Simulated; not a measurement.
## What internal relaxation does to the elastic constants of Ga2AsN

All numbers below come from DFT PBE, scalar-relativistic, plane waves, PAW. Cutoff 420 eV, 12×12×12 k-points (Γ-centred), Fermi-Dirac smearing of 0.15 eV. No spin polarisation.

Relaxed structure:
```
Ga As N
1.0
     1.81554    1.04821    6.09326
    -1.81554    1.04821    6.09326
     0.00000   -2.09641    6.09326
Ga As N
2 1 1
Direct
  0.98335 0.98335 0.98335
  0.51352 0.51352 0.51352
  0.37729 0.37729 0.37729
  0.87584 0.87584 0.87584
```

The cell was built by swapping an element in a database structure (itself possibly hypothetical) and relaxing; it need not be the stable form of this composition. In a metal, frequencies and elastic constants depend on the k mesh and the smearing, soft modes and shear constants most.

Clamped-ion constants (GPa, Voigt order; atoms follow the strain homogeneously):
C11 = 169.6, C12 = 48.4, C13 = 39.7, C14 = -28.9, C22 = 169.6, C23 = 39.7, C24 = 28.9, C33 = 223.2, C44 = 55.6, C55 = 55.6, C56 = -28.9, C66 = 60.6 GPa; the others vanish.

Task: What are the constants once the atoms relax in each strained cell?

Result:
```
133.4  60.0  47.9 -13.1   0.0   0.0
 60.0 133.4  47.9  13.1   0.0   0.0
 47.9  47.9 186.6   0.0   0.0   0.0
-13.1  13.1   0.0  41.3   0.0   0.0
  0.0   0.0   0.0   0.0  41.3 -13.1
  0.0   0.0   0.0   0.0 -13.1  36.7
```
The Voigt shear modulus goes from 63.3 to 43.7 GPa and the Voigt bulk modulus from 90.9 to 85.0 GPa. Relaxation subtracts ΛᵀK⁻¹Λ/V, with Λ the forces that a strain puts on the atoms and K the zone-centre force constants. At a stable cell this can only lower the diagonal constants, and it acts only for strains that share their symmetry with an optical mode; elsewhere, and where the coupling is weak, the constants hardly move.

Cost: 2 runs of about 52 core-minutes in all, on Intel Xeon Platinum 8488C (Sapphire Rapids) (shared hosts).